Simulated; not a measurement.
**Notes on Re2TeO**

```yaml
crystal:
  lattice:
    - [4.18036, 0.00220, 0.00357]
    - [0.00220, 4.18981, 0.00070]
    - [0.00705, 0.00137, 8.27711]
  atoms:
    - { symbol: Re, position: [0.69673, 0.76081, 0.16131] }
    - { symbol: Re, position: [0.27271, 0.21779, 0.85107] }
    - { symbol: Re, position: [0.26345, 0.76070, 0.50026] }
    - { symbol: Re, position: [0.68353, 0.25098, 0.50511] }
    - { symbol: Te, position: [0.21436, 0.27845, 0.20923] }
    - { symbol: Te, position: [0.72899, 0.65243, 0.76505] }
    - { symbol: O, position: [0.79562, 0.77662, 0.40930] }
    - { symbol: O, position: [0.24942, 0.22515, 0.57822] }
```

Level: LDA, non-collinear spin; 420 eV; 4×4×2 (shifted by 0.5, 0.5, 0 steps) mesh; fermi-dirac occupations (width 0.1 eV); the program, fixed geometry.

No atom carries over 0.3 μB, and the net moment is 0.32 μB a cell; the state need not be the lowest.

Q: What is the formation energy?

A: 1.14 eV an atom against the elements' usual phases (free molecules for gases, crystals otherwise, with no correction for O₂ or N₂), so at this geometry it isn't bound against them. Relaxing would lower it.

Q: What does the stress say?

A: The pressure is -18.8 GPa (compression positive), so with the atoms held at these fractions the cell would first shrink; the forces are large, so a full relaxation may end otherwise. The principal stresses -23.8, -18.9, -13.7 GPa differ, so its shape would change too.

Q: How is the charge shared?

A: Bader charges in e: Re +0.28 to +0.89, Te -0.15 to -0.10, O -1.08. In the mean Re gives up most and O takes most.

Q: Which atom feels the largest force, and which way?

A: The largest is on O8: 2.26 eV/Å, components (-1.91, 0.07, 1.21). It makes 165° with the line to a nearest neighbour, Re4 at 1.92 Å, pointing away from it.

Q: What happens at the Fermi level?

A: It is a metal, with about 13 states/eV a cell as the mean within 0.25 eV of the Fermi level, mostly Re d (84 %).

Q: Describe some of the short contacts.

A: Re–O at 1.92 Å: least valence density 1.09 e/Å³ and ELF 0.30 there. Te–Re at 2.73 Å: least valence density 0.47 e/Å³ and ELF 0.55 there. Te–O at 3.00 Å: least valence density 0.16 e/Å³ and ELF 0.08 there. Both are smooth PAW fields, read partly inside the augmentation spheres.

Origin: a cell with some sites substituted, so it need not be a known compound. Caveats: correlation that this level lacks may open a gap in such a compound; the k mesh is coarse if the cell is a metal; atoms or cell far from equilibrium.

Cost: the run behind this (8 atoms in its input) took 1.9 min of wall time on 4 threads (processor not recorded). The program was a development build.
